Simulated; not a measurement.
Relaxing carbon (fcc)

These are results of DFT, PBEsol, plane waves (420 eV) with PAW, scalar-relativistic, not measurements. The PAW files were generated under PBE, with cores re-solved for the functional.

k-point mesh 18×18×18, Fermi-Dirac smearing 0.1 eV, no spin polarisation. Cell and atoms relax.

Starting structure:

```
C
1.0
     0.00000    1.49001    1.49001
     1.49001    0.00000    1.49001
     1.49001    1.49001    0.00000
C
1
Cartesian
  0.0000 0.0000 0.0000
```

Task: The pressure at the start is 10.8 GPa. By how much does the volume change?

Result: From 6.62 to 7.00 Å³ per atom, 5.8 %. The final cell has a = 3.036 Å.

Task: How much energy does the relaxation gain?

Result: 12.3 meV per atom.

Path of the relaxation (the plane waves are chosen anew near the end, which can shift the energy a little):

| step | E − E(final) (meV/atom) | V (Å³/atom) | P (GPa) | max force (eV/Å) |
| --- | --- | --- | --- | --- |
| 0 | 12.31 | 6.616 | 10.77 | 0.000 |
| 1 | 4.09 | 6.795 | 5.22 | 0.000 |
| 2 | 1.71 | 6.971 | 0.28 | 0.000 |
| 3 | 1.73 | 6.981 | 0.01 | 0.000 |
| 4 | 0.03 | 6.981 | 0.40 | 0.000 |
| 5 | 0.06 | 6.997 | 0.01 | 0.000 |
| 6 | 0.00 | 6.997 | 0.02 | 0.000 |

Cost: the PBEsol relaxation behind this needed 2 s of wall time on 2 threads (processor not recorded). The program was a development build.
